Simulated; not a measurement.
Charge transition levels of Co started on a Sr site in rocksalt SrO

Supercell of 64 atoms (a = 10.245 Å, b = 10.245 Å, c = 10.245 Å, α = 90.00°, β = 90.00°, γ = 90.00°), the single k point (¼, ¼, ¼) without its symmetry partners, the program with PAW and plane waves, without spin–orbit coupling. Each charge state was relaxed with PBEsol; where several starts ran, each row takes the lowest. The valence top and gap of the host come from its small cell on a dense mesh, with the band extrema sought between the mesh points, lined up by the mean potential. Energies hold the monopole and alignment terms (assumed dielectric constant 14.5) and put the Fermi level at the host's valence top.

PBEsol (host gap 3.20 eV):

```
charge  energy less that of q = +1 (eV)  moment (μB)  nearest atoms to the placed atom or the middle of the vacant sites (Å)
    +1                            0.000          4.0                         O 1.90, O 1.92, O 1.99, O 2.00, Sr 3.15, O 3.25
     0                            0.790          3.0                       O 1.86, O 1.91, O 1.91, Sr 2.97, Sr 2.97, Sr 3.04
    −1                            2.855          2.0                       O 2.02, O 2.03, O 2.03, Sr 2.91, Sr 2.91, Sr 2.91
```

(1) Where do the PBEsol transition levels lie? A level (q/q′) is [E(q′) − E(q)]/(q − q′).

Answers

(1) Among the charges computed, from the valence top: (+1/0) at 0.79 eV; (0/−1) at 2.07 eV.

Within the charges computed, cobalt is amphoteric: it has a deep donor level at 0.79 eV and an acceptor level at 2.07 eV, with the neutral state favoured between them. The moments of 4.0, 3.0 and 2.0 μB match high-spin d⁶, d⁷ and d⁸, as expected if each added electron pairs in the minority-spin 3d shell of Co(III), Co(II) and Co(I).

The short Co–O contacts and close Sr neighbours suggest that the small ion leaves the centre of the oversized Sr site to bond more strongly to a few oxygens. The nearest Sr moves closer as electrons are added, consistent with weaker cation repulsion. The shortest Co–O bond doesn't follow this order, being shortest in the neutral state.

The host gap is well below the known gap of SrO, chiefly because a semilocal functional lacks the derivative discontinuity, so the acceptor level's depth below the conduction band is uncertain. The total moment alone can't exclude Co 4s or Sr character in the electron added to form the negative state.

Time and hardware: 9 timed runs behind this took 0.3 to 30 s of wall time each (median 13 s), on 2 to 8 threads of Arm Neoverse V2 (where recorded), plus one NVIDIA GB200 or GB300 GPU for 5 of the runs. Of these: PBEsol single point (6 runs), 0.3 to 30 s each on 2 to 8 threads, plus one NVIDIA GB300 GPU for 2 of the runs; PBEsol relaxation (2 runs, 64 atoms), 13 to 19 s each on one NVIDIA GB200 GPU, with 8 threads. This isn't a like-for-like benchmark. Some machines were shared with other jobs. The program was a development build.
